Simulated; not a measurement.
# NaGdS2 (NaFeO2 type): which electronic and magnetic state is lowest

Aim: start NaGdS2 (NaFeO2 type) from several magnetic orders or shell fillings at one geometry and see which ends lowest.

Program: an electronic-structure code. Level of theory: DFT PBE+U (U_eff = 5 eV on Gd 4f), scalar-relativistic, plane waves, PAW. These are calculated values, not measurements.

## 1. The starting structure

Symmetry: R-3m, No. 166, trigonal system. Conventional cell: a = 4.018 Å, b = 4.018 Å, c = 19.875 Å, α = 90.00°, β = 90.00°, γ = 120.00°. Around Na (site symmetry -3m) lie 6 S at 2.93 Å. Around Gd (site symmetry -3m) lie 6 S at 2.78 Å. S (site symmetry 3m) has 3 Gd at 2.78 Å and 3 Na at 2.93 Å as nearest neighbours.

Structure file:

```cif
data_structure
_symmetry_space_group_name_H-M 'P 1'
_symmetry_Int_Tables_number 1
_cell_length_a 7.0195
_cell_length_b 7.0195
_cell_length_c 7.0195
_cell_angle_alpha 33.260
_cell_angle_beta 33.260
_cell_angle_gamma 33.260
_cell_volume 92.62
loop_
_atom_site_label
_atom_site_type_symbol
_atom_site_fract_x
_atom_site_fract_y
_atom_site_fract_z
_atom_site_occupancy
Na1 Na 0.50000 0.50000 0.50000 1
Gd1 Gd 0.00000 0.00000 0.00000 1
S1 S 0.25639 0.25639 0.25639 1
S2 S 0.74361 0.74361 0.74361 1
```

Origin of the cell: volume kept, shape and atoms relaxed. At PBE+U (U_eff = 5 eV on Gd 4f), an earlier run found 0.84 GPa for this cell of 23.156 Å³/atom (8×8×8 mesh), mesh gap 1.95 eV, moments in the atoms' spheres Gd 6.97 μB.

## 2. No spin polarisation

input.yaml

```yaml
crystal:
  lattice:
    - [2.0089352704, 1.1598593192, 6.6251451144]
    - [-2.0089352704, 1.1598593192, 6.6251451144]
    - [0.0, -2.3197186383, 6.6251451145]
  atoms:
    - { symbol: Na, position: [0.5, 0.5, 0.5] }
    - { symbol: Gd, position: [0.0, 0.0, 0.0] }
    - { symbol: S, position: [0.256394057, 0.256394057, 0.256394057] }
    - { symbol: S, position: [0.743605943, 0.743605943, 0.743605943] }
basis:
  ecutwfc: 420
  ecutrho_ratio: 4
kpoints:
  mp_grid: { grid: [8, 8, 8] }
hamiltonian:
  xc: pbe
  hubbard: { sites: [{ species: Gd, l: f, u_eff: 5.0 }] }
scf:
  occupations: { method: gaussian, width: 0.05 }
output:
  forces: true
  stress: true
  eigenvalues: true
  populations: true
  hubbard: { sites: [{ species: Gd, l: f }] }
```

On the command line:

```
$ dft run input.yaml --threads 4 --pin off --max-ram 9216MiB --backend cpu --events-out ev --progress --plain --runs-dir out
```

What it wrote:

```text
Warning: RAYON_NUM_THREADS=4 ignored (pool sized by the plan → 4); use --threads N
basis.fft_grid_basis auto: the FFT boxes are laid along the combinations [[1, 0, -1], [0, 1, -1], [0, 0, 1]] of the cell's own vectors, 4.018, 4.018 and 7.020 Å long. The dense box has 27×27×48 points. Along the cell's own vectors, as sized, it would have 48×48×48, 3.16 times as many. Of the 12 symmetry operations that the crystal satisfies within crystal.symmetry.tolerance (time reversal apart; of a slab, those that keep its plane) the dense box along the cell's own vectors carries 12, and the one as laid loses 8 of those. basis.fft_grid_basis: typed keeps the cell's own vectors: state it where this run's energies or levels are differenced outside the engine with another run's, or held beside a run that keeps those vectors.
Na: projections on atomic orbitals take those of the free atom [He] 2s2 2p6 3s1, of charge +0.00 (hamiltonian.pseudopotentials.projection_atoms); the dataset's partial waves leave at most 1.8e-8 of an orbital's norm unspanned inside its sphere
Gd: projections on atomic orbitals take those of the free atom [Kr 4d10] 4f7 5s2 5p6 5d1 6s2, of charge +0.00 (hamiltonian.pseudopotentials.projection_atoms); the dataset's partial waves leave at most 2.5e-4 of an orbital's norm unspanned inside its sphere
S: projections on atomic orbitals take those of the free atom [Ne] 3s2 3p4, of charge +0.00 (hamiltonian.pseudopotentials.projection_atoms); the dataset's partial waves leave at most 1.6e-7 of an orbital's norm unspanned inside its sphere
band count auto-derived: 26, from the close of a first SCF at 24 (N_el = 39.0; filled up to band 20; 24 by the electrons, moments and atoms)
Engine: dft, aarch64-unknown-linux-gnu
Pseudopotentials: kind: paw
Pseudopotential: Na, paw, valence charge 9, recommended cutoff 420 eV (normal), Na.paw
Pseudopotential: Gd, paw, valence charge 18, recommended cutoff 420 eV (normal), Gd.paw
Pseudopotential: S, paw, valence charge 6, recommended cutoff 420 eV (normal), S.paw
Functional definition: PBE
  parameter kappa = 0.804
  parameter beta = 0.06672455060314922
  exchange = pbe_x(kappa = kappa, mu = beta*pi^2/3)
  correlation = pbe_c(beta = beta)
Crystal: 4 atoms, lattice volume = 92.623 Å³
Basis set: ecut = 420 eV, 1799 PW (Γ), FFT grids on a1−a3, a2−a3, a3, exchange–correlation on 54×54×96 points (8 copies of the dense FFT grid, shifted against one another)
Bands: 24, of which v1, the nominal top of the filled ones, is band 20 counted from 1 (19 counted from 0)
Symmetry: 12 space group operations
Space group: R-3m (ITA 166), of the structure as read, at distance tolerance 4.5e-5 Å
k-points: 65 of 512
Non-local potential: Na, projectors of the file, l = 0: 3, l = 1: 2, l = 2: 1
Non-local potential: Gd, projectors of the file, l = 0: 3, l = 1: 2, l = 2: 2, l = 3: 3
Non-local potential: S, projectors of the file, l = 0: 2, l = 1: 2, l = 2: 2
PAW form: soft (Blöchl's): semilocal exchange-correlation on the pseudo side does not see the compensation charge
PAW one-centre angular grid: Na, 110 points (default); XC on 64 Gauss nodes
PAW one-centre angular grid: Gd, 590 points (default); XC on 64 Gauss nodes
PAW one-centre angular grid: S, 110 points (default); XC on 64 Gauss nodes
Initial density: superposition of atomic densities (chi_scale 0.1, normalization cell, long waves of neutral atoms under a Hubbard term (reshape's long-wave potential 0.01 eV rms, cloud 3.01 Å wide))
Initial wavefunctions: pseudopotential atomic-orbital guess
Functional: x = pbe(κ = 0.804, μ = 0.2195149727645171), c = pbe(β = 0.06672455060314922)
SCF iter   1: F=—  HF=-12620.672778 eV  |F-HF|=—  |Δ(HF+E_count)|=         —  Δρ=5.58e-1  dr2=3.69e2  ethr=3.10e-3  ⟨swp⟩=6.0  Hψ=6578  notcnv=0
preconditioner: auto → Kerker (q_TF=auto, 2.362 Å⁻¹)  [metal: Δε(μ)=0.026 eV  Ē_g=10.095 eV  σ=0.050 eV  W_gap=0.29  n_scr=22 (ndim 8)  ℏωp=22.8 eV  f_vac=0.000  D(μ)=8.11/eV (n_scr^D=110)]
SCF iter   2: F=—  HF=-12841.128444 eV  |F-HF|=—  |Δ(HF+E_count)|=    2.20e2  Δρ=9.15e-1  dr2=8.65e2  ethr=3.10e-3  ⟨swp⟩=11.7  Hψ=9435  notcnv=0  defer=16  recentre
SCF iter   3: F=—  HF=-12657.528326 eV  |F-HF|=—  |Δ(HF+E_count)|=    1.84e2  Δρ=7.41e-1  dr2=5.25e2  ethr=3.10e-3  ⟨swp⟩=9.1  Hψ=6542  notcnv=0  defer=34
SCF iter   4: F=—  HF=-12629.151922 eV  |F-HF|=—  |Δ(HF+E_count)|=    2.84e1  Δρ=5.85e-1  dr2=3.08e2  ethr=3.10e-3  ⟨swp⟩=8.7  Hψ=5982  notcnv=0  defer=46
SCF iter   5: F=—  HF=-12614.601366 eV  |F-HF|=—  |Δ(HF+E_count)|=    1.46e1  Δρ=1.56e-1  dr2=3.17e1  ethr=3.10e-3  ⟨swp⟩=5.3  Hψ=5512  notcnv=0  defer=8
SCF iter   6: F=—  HF=-12627.341193 eV  |F-HF|=—  |Δ(HF+E_count)|=    1.27e1  Δρ=6.38e-1  dr2=4.55e2  ethr=3.10e-3  ⟨swp⟩=3.2  Hψ=3872  notcnv=0  recentre
SCF iter   7: F=—  HF=-12614.526136 eV  |F-HF|=—  |Δ(HF+E_count)|=    1.28e1  Δρ=6.94e-2  dr2=4.43e0  ethr=3.10e-3  ⟨swp⟩=4.4  Hψ=4501  notcnv=0
SCF iter   8: F=—  HF=-12615.295190 eV  |F-HF|=—  |Δ(HF+E_count)|=   7.69e-1  Δρ=9.19e-2  dr2=7.81e0  ethr=3.10e-3  ⟨swp⟩=2.9  Hψ=2290  notcnv=0
SCF iter   9: F=—  HF=-12615.449825 eV  |F-HF|=—  |Δ(HF+E_count)|=   1.55e-1  Δρ=9.66e-2  dr2=8.67e0  ethr=3.10e-3  ⟨swp⟩=1.0  Hψ=2083  notcnv=0
SCF iter  10: F=—  HF=-12616.615395 eV  |F-HF|=—  |Δ(HF+E_count)|=    1.17e0  Δρ=1.38e-1  dr2=1.87e1  ethr=3.10e-3  ⟨swp⟩=3.3  Hψ=2150  notcnv=0
[... 12 lines left out ...]
SCF iter  23: F=—  HF=-12619.704473 eV  |F-HF|=—  |Δ(HF+E_count)|=   7.31e-4  Δρ=4.87e-4  dr2=1.13e-4  ethr=1.80e-6  ⟨swp⟩=2.0  Hψ=2972  notcnv=0  defer=6
SCF iter  24: F=—  HF=-12619.705400 eV  |F-HF|=—  |Δ(HF+E_count)|=   9.27e-4  Δρ=3.50e-4  dr2=8.06e-5  ethr=2.89e-7  ⟨swp⟩=2.0  Hψ=3219  notcnv=0  defer=11
SCF iter  25: F=—  HF=-12619.705542 eV  |F-HF|=—  |Δ(HF+E_count)|=   1.42e-4  Δρ=1.47e-4  dr2=1.88e-5  ethr=2.07e-7  ⟨swp⟩=2.1  Hψ=2842  notcnv=0  defer=12
SCF iter  26: F=—  HF=-12619.705549 eV  |F-HF|=—  |Δ(HF+E_count)|=   7.18e-6  Δρ=1.47e-4  dr2=2.72e-5  ethr=4.83e-8  ⟨swp⟩=2.0  Hψ=2795  notcnv=0  defer=12
SCF iter  27: F=—  HF=-12619.705546 eV  |F-HF|=—  |Δ(HF+E_count)|=   3.15e-6  Δρ=4.53e-5  dr2=3.67e-6  ethr=4.83e-8  ⟨swp⟩=2.0  Hψ=1947  notcnv=0  defer=12
SCF iter  28: F=—  HF=-12619.705546 eV  |F-HF|=—  |Δ(HF+E_count)|=   2.13e-7  Δρ=4.36e-5  dr2=2.54e-6  ethr=9.42e-9  ⟨swp⟩=1.0  Hψ=1548  notcnv=0  defer=12
SCF iter  29: F=-12619.705546 eV  HF=-12619.705546 eV  |F-HF|=3.27e-8  |Δ(HF+E_count)|=   3.08e-7  Δρ=4.15e-6  dr2=4.72e-8  ethr=2.56e-10  ⟨swp⟩=7.2  Hψ=9408  notcnv=0
SCF 1, on 24 bands, converged in 29 iterations: F = -12619.705546 eV; the run's SCF on all bands comes behind
The result of the SCF on 24 bands, without a stress, told ahead of the SCF on all bands, whose result is the run's:
SCF converged after 29 iterations
Free energy (F): -12619.705546 eV
Harris-Foulkes:  -12619.705546 eV  (|F-HF|=3.27e-8)
Internal energy: -12619.680491 eV  (E = F + TS)
E sigma→0 (E₀):  -12619.693018 eV
Entropy (-TS):   -0.025055 eV (-6.264 meV/atom)
Fermi energy:    7.015368 eV
--- Per-component energies (eV) ---
  E_band       = -267.774162
  E_kinetic    = 740.312588
  E_local      = -4019.858123  (includes V_loc(G=0)·N_el)
  E_nonlocal   = 466.407844
  E_hartree    = 1594.348226
  E_xc         = -468.351328
  E_vxc        = -480.265886  (∫ρ·V_xc dr)
  E_hubbard    = 2.236949  (on-site DFT+U / exact-exchange correction)
  E_vhub       = -13.690355  (the Hubbard potential's part of the band-sum identity)
  E_paw        = -7910.437468  (= ΣΔE_a)
  E_vpaw       = -149.372345  (= ΣTr[D̂ρ^β])
  E_aug_tail   = -0.000023  (compensation charges beyond the density's cutoff)
  E_ewald      = -3024.339156
  E_smearing   = -0.025055  (= −TS)
  E_closure    = 0.000000  (closes the sum)
  Σ components = -12619.705546   (vs F -12619.705546, Δ=0.00e0)
--- Forces (eV/Å), atoms counted from 1 ---
  atom   1  Na     0.00000000     0.00000000    -0.00000000
  atom   2  Gd     0.00000000     0.00000000     0.00000000
  atom   3  S      0.00000000     0.00000000     0.01003146
  atom   4  S      0.00000000    -0.00000000    -0.01003146
  max |Σ_I F_I| component: 1.73e-18 eV/Å
--- Band table (eV; the first three rows and the last of 65) ---
  k-point 0: bands = ["-44.0406", "-35.4836", "-15.9654", "-15.9545", "-15.9545", "-13.3530", "-13.2861", "-13.2861", "-5.0878", "-4.1363", "2.9608", "3.2117", "3.4636", "3.4636", "4.7937", "4.7937", "5.8872", "5.8872", "6.3601", "7.5088", "7.5088", "8.4048", "8.8291", "10.2616"]
  k-point 1: bands = ["-44.0406", "-35.4817", "-15.9647", "-15.9569", "-15.9551", "-13.3416", "-13.3341", "-13.2956", "-4.9673", "-4.1764", "2.9744", "3.3070", "3.4619", "3.5494", "4.6340", "4.8372", "5.4722", "5.8171", "6.3613", "7.2858", "7.4003", "8.3986", "8.8094", "10.1206"]
  k-point 2: bands = ["-44.0404", "-35.4770", "-15.9633", "-15.9623", "-15.9563", "-13.4537", "-13.3185", "-13.3061", "-4.6910", "-4.2472", "3.0104", "3.3492", "3.4582", "3.8930", "4.4663", "4.6002", "4.9002", "5.6883", "6.0985", "7.0930", "7.2389", "8.3915", "8.7654", "9.7949"]
  k-point 64: bands = ["-44.0406", "-35.4836", "-15.9648", "-15.9545", "-15.9545", "-13.3555", "-13.2861", "-13.2861", "-4.9308", "-4.3346", "2.9038", "3.4634", "3.4634", "4.0627", "4.8544", "4.8544", "5.0552", "5.8131", "5.8131", "7.4641", "7.4641", "8.4048", "8.8064", "10.3190"]
Bands: 26, of which v1, the nominal top of the filled ones, is band 20 counted from 1 (19 counted from 0)
Initial density: handed on by an earlier stage of this run
iter 1 solved again at ethr=2.13e-8 eV; its pass at ethr=3.10e-3 eV (dr2=8.29e-6 eV) is discarded
SCF iter   1: F=—  HF=-12619.705546 eV  |F-HF|=—  |Δ(HF+E_count)|=         —  Δρ=4.08e-6  dr2=4.68e-8  ethr=2.13e-8  ⟨swp⟩=3.4  Hψ=12076  notcnv=0
preconditioner: auto → LDOS  [metal: Δε(μ)=0.005 eV  Ē_g=9.732 eV  σ=0.050 eV  W_gap=0.06  n_scr=22 (ndim 8)  ℏωp=20.8 eV  f_vac=0.012  D(μ)=20.04/eV (n_scr^D=360)  β→1.0]
SCF iter   2: F=-12619.705546 eV  HF=-12619.705546 eV  |F-HF|=4.52e-8  |Δ(HF+E_count)|=   1.47e-8  Δρ=6.22e-6  dr2=3.43e-8  ethr=1.20e-10  ⟨swp⟩=7.6  Hψ=7900  notcnv=0
SCF 2 converged in 2 iterations: F = -12619.705546 eV  dr2 = 3.43e-8
SCF converged after 31 iterations (29 of them on 24 bands)
Free energy (F): -12619.705546 eV
Harris-Foulkes:  -12619.705546 eV  (|F-HF|=4.52e-8)
Internal energy: -12619.680490 eV  (E = F + TS)
E sigma→0 (E₀):  -12619.693018 eV
Entropy (-TS):   -0.025056 eV (-6.264 meV/atom)
Fermi energy:    7.015633 eV
--- Per-component energies (eV) ---
  E_band       = -267.773873
  E_kinetic    = 740.312481
  E_local      = -4019.843089  (includes V_loc(G=0)·N_el)
  E_nonlocal   = 466.405814
  E_hartree    = 1594.335223
  E_xc         = -468.351564
  E_vxc        = -480.266218  (∫ρ·V_xc dr)
  E_hubbard    = 2.236893  (on-site DFT+U / exact-exchange correction)
  E_vhub       = -13.690331  (the Hubbard potential's part of the band-sum identity)
  E_paw        = -7910.437067  (= ΣΔE_a)
  E_vpaw       = -149.370655  (= ΣTr[D̂ρ^β])
  E_aug_tail   = -0.000023  (compensation charges beyond the density's cutoff)
  E_ewald      = -3024.339156
  E_smearing   = -0.025056  (= −TS)
  E_closure    = -0.000000  (closes the sum)
  Σ components = -12619.705546   (vs F -12619.705546, Δ=0.00e0)
--- Forces (eV/Å), atoms counted from 1 ---
  atom   1  Na    -0.00000000     0.00000000     0.00000000
  atom   2  Gd    -0.00000000     0.00000000     0.00000000
  atom   3  S      0.00000000     0.00000000     0.01002356
  atom   4  S      0.00000000    -0.00000000    -0.01002356
  max |Σ_I F_I| component: 3.47e-18 eV/Å
--- Stress (GPa, compression-positive) ---
        0.146759       0.000000       0.000000
        0.000000       0.146759       0.000000
        0.000000       0.000000       0.989183
  P = ⅓ Tr σ = 0.4276 GPa (4.276 kbar)
--- Band table (eV; the first three rows and the last of 65) ---
  k-point 0: bands = ["-44.0411", "-35.4835", "-15.9659", "-15.9550", "-15.9550", "-13.3529", "-13.2860", "-13.2860", "-5.0877", "-4.1363", "2.9611", "3.2118", "3.4639", "3.4639", "4.7937", "4.7937", "5.8873", "5.8873", "6.3602", "7.5090", "7.5090", "8.4051", "8.8293", "10.2617", "10.2617", "10.4322"]
  k-point 1: bands = ["-44.0410", "-35.4815", "-15.9652", "-15.9573", "-15.9555", "-13.3415", "-13.3340", "-13.2955", "-4.9672", "-4.1764", "2.9747", "3.3071", "3.4622", "3.5496", "4.6341", "4.8372", "5.4722", "5.8172", "6.3613", "7.2860", "7.4006", "8.3989", "8.8097", "10.1206", "10.6044", "10.7915"]
  k-point 2: bands = ["-44.0409", "-35.4769", "-15.9637", "-15.9628", "-15.9568", "-13.4536", "-13.3183", "-13.3060", "-4.6909", "-4.2471", "3.0107", "3.3495", "3.4585", "3.8931", "4.4663", "4.6002", "4.9003", "5.6884", "6.0985", "7.0933", "7.2392", "8.3918", "8.7657", "9.7950", "11.1814", "11.3234"]
  k-point 64: bands = ["-44.0411", "-35.4835", "-15.9653", "-15.9550", "-15.9550", "-13.3554", "-13.2860", "-13.2860", "-4.9307", "-4.3345", "2.9041", "3.4637", "3.4637", "4.0628", "4.8545", "4.8545", "5.0552", "5.8132", "5.8132", "7.4643", "7.4643", "8.4051", "8.8067", "10.3191", "10.3191", "10.3540"]
Occupation matrices written to <dir>
--- Löwdin populations: 4 sites ---
  site symbol       q [e]
     0     Na      8.3244
     1     Gd     17.4669
     2      S      6.5616
     3      S      6.5616
  spilling = 0.002192 (of n_electrons = 39.000000)
--- Occupation matrices: 1 shell (run DFT+U table (all-electron-ortho-atomic); ε = 2.00e-2, under-converged) ---
  Gd1 f_4F: site group D3d (-3m)
  Gd1 f_4F -      Tr n = 3.6328  λ = 0.007 0.009 0.310 0.310 0.999 0.999 0.999  [2× x(x2-3y2) 0.50 (T2u 0.50) A1u(0.50) | 2× z(x2-y2) 0.43 (T1u 1.00) Eu(1.00) | 3× y(3x2-y2) 0.33 (T2u 0.67) Eu(0.67)]
  Tr n, λ and their labels are of the run-group-symmetrised matrices; stabiliser: 24 of 24 elements of G0×{1,Θ} (closed), max defect 4.1e-15 at τ = 8.4e-3
```

It took 11 s on 4 threads of Arm Neoverse V1, shared host; peak memory 0.6 GiB.

In short: volume 23.156 Å³/atom, pressure 0.43 GPa, metallic.

(Part 1 of 2 ends here.)
